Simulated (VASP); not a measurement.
CeO, 2 atoms in the cell. Symmetry: Fm-3m, No. 225, cubic system. The conventional cell has a = 4.852 Å, b = 4.852 Å, c = 4.852 Å, α = 90.00°, β = 90.00°, γ = 90.00°. Ce (site symmetry m-3m) is surrounded by 6 O at 2.43 Å. O (site symmetry m-3m) has 6 Ce at 2.43 Å as nearest neighbours. The cell comes from a database or a generator and needn't be the stable form of this composition.

```yaml
Program: VASP 6.6.1
Task: single point
Functional: PBE
Potentials_or_basis: VASP PAW PBE potentials, release 64 (Ce, O)
Cutoff: 520 eV
k_mesh: 7 × 7 × 7
Occupations: gaussian, width 0.05 eV
Spin: collinear spin, ferromagnetic start
Starting_moments: "[1.0, 0.0] μB"
Fixed_moment: 1 μB
Further_INCAR_settings: ALGO = Normal; EDIFF = 1e-07; NBANDS = 20
```

Potentials or basis: VASP PAW PBE potentials, release 64 (Ce, O).

The run is started by

```sh
$ cat potpaw_PBE.64/Ce/POTCAR potpaw_PBE.64/O/POTCAR > POTCAR
$ mpirun -np 1 vasp_std > vasp.out
```

Hardware: 1 thread of Intel(R) Xeon(R) 6975P-C (Granite Rapids) (shared host).

Q: How long does it take, and how much memory?

A: Run time: 18 s on 1 thread of Intel(R) Xeon(R) 6975P-C (Granite Rapids) (shared host), peak memory 0.19 GiB. Counts: scf iterations 15, k points 20.
